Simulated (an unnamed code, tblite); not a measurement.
NiO₂: GFN1-xTB, run from Python

These are simulated results from tblite 0.8.0, not measurements. The cell was built from a prototype and was relaxed with r2SCAN in plane waves (unnamed code). It may be hypothetical. It is a single sheet, repeated along a and b, with vacuum along c. All runs are without spin polarisation, and a magnetic state may lie lower.

In-plane lattice: a = 2.720 Å, b = 2.720 Å, γ = 120.0°; thickness between the outer nuclei 2.19 Å. Ni is surrounded by 6 O at 1.92 Å; O is surrounded by 3 Ni at 1.92 Å.

tblite solves periodic systems at the zone centre alone, so the script builds a cluster of 4×4×1 conventional cells (48 atoms), which folds in a coarse mesh of k points.

run.py reads:

```python
import json
from ase import Atoms
from ase.build import make_supercell
from ase.units import Bohr, GPa, Hartree
from tblite.interface import Calculator

atoms = Atoms(['Ni', 'O', 'O'],
              cell=[[2.720453, -0.0, -0.0], [-1.360226, 2.355981, 0.0], [-0.0, 0.0, 28.476439]],
              scaled_positions=[[0.333333, 0.666667, 0.316051], [0.666667, 0.333333, 0.354546], [0.666667, 0.333333, 0.277555]],
              pbc=True)
cluster = make_supercell(atoms, [[4, 0, 0], [0, 4, 0], [0, 0, 1]])
calc = Calculator('GFN1-xTB', cluster.numbers, cluster.positions / Bohr, lattice=cluster.cell[:] / Bohr, periodic=cluster.pbc)
calc.set('temperature', 0.02 / Hartree)
calc.set('max-iter', 150)
res = calc.singlepoint()
levels = res.get('orbital-energies') * Hartree
nv = round(res.get('orbital-occupations').sum() / 2)
cells = len(cluster) // len(atoms)
out = {'energy_per_cell': res.get('energy') * Hartree / cells, 'homo': levels[nv - 1], 'lumo': levels[nv],
       'stress': (-res.get('virial') * Hartree / cluster.get_volume() / GPa).tolist(), 'charges': res.get('charges')[:len(atoms)].tolist(), 'electrons': 2 * nv / cells}
json.dump(out, open('results.json', 'w'))
for key, value in out.items():
    print(key, value)
```

Command: `python run.py`.

Output:

```
------------------------------------------------------------
  cycle        total energy    energy error   density error
------------------------------------------------------------
      1     -187.0770222681  -1.8700179E+02   1.3342097E+00
      2     -202.3544705529  -1.5277448E+01   1.2113371E+00
      3     -211.3834309300  -9.0289604E+00   4.6493455E-01
      4     -206.8328907797   4.5505402E+00   7.9229638E-01
      5     -206.4186543689   4.1423641E-01   6.5122788E-01
      6     -210.9679992343  -4.5493449E+00   4.7497447E-01
      7     -213.0373563731  -2.0693571E+00   1.9644228E-01
      8     -213.6025016770  -5.6514530E-01   7.8436856E-02
      9     -213.6219848434  -1.9483166E-02   7.3882946E-02
     10     -213.6653048193  -4.3319976E-02   4.3043032E-02
     11     -213.6813192612  -1.6014442E-02   2.4362997E-02
     12     -213.6841608381  -2.8415769E-03   1.9120484E-02
     13     -213.6884401938  -4.2793558E-03   8.6329171E-03
     14     -213.6891664528  -7.2625893E-04   5.0099068E-03
     15     -213.6894856553  -3.1920254E-04   1.9443763E-03
     16     -213.6895188384  -3.3183125E-05   1.0629997E-03
     17     -213.6895406038  -2.1765329E-05   3.7920818E-04
     18     -213.6895440952  -3.4914556E-06   4.2035581E-05
     19     -213.6895440950   2.6145131E-10   4.3082822E-05
     20     -213.6895441161  -2.1144672E-08   3.4015757E-05
     21     -213.6895441238  -7.7513960E-09   2.9809101E-05
     22     -213.6895441294  -5.6001284E-09   2.6618085E-05
     23     -213.6895441464  -1.6998911E-08   1.4191955E-05
------------------------------------------------------------

energy_per_cell -363.4242921962529
homo -15.218895126500884
lumo -15.048379857609547
stress [[3.2391433024706857, 1.7425132964280475e-06, 4.4577020314428206e-10], [1.7425132964473804e-06, 3.239152140438105, -4.0771191076137417e-10], [4.457701978413348e-10, -4.077119092000779e-10, -0.16631400690224413]]
charges [0.7348187908058268, -0.36743043752308435, -0.3673820636150513]
electrons 22.0
```

The cycle table is in hartree for the whole cluster, and the lines after it are in eV (the energy for one cell). The printed stress is in GPa and positive in compression, and the pressure is its mean diagonal, here averaged over the vacuum too.

GFN1-xTB gives a gap of 0.17 eV. On the same cell, plane-wave PBE (unnamed code, 12×12×1 k points and the special points) gives no gap (an overlap of 0.46 eV at the points read) and r2SCAN no gap (an overlap of 0.40 eV at the points read); on shared hosts these took about 19 and 45 core-seconds on the 3-atom cell. xTB was fitted to molecules, so gaps, charges and pressures of solids can be far off, and the gap also depends on the size of the cluster.

xTB was fitted mostly to molecules, and a small cluster samples few k points, so gaps, pressures and kinks along a curve can be far from a solid's.
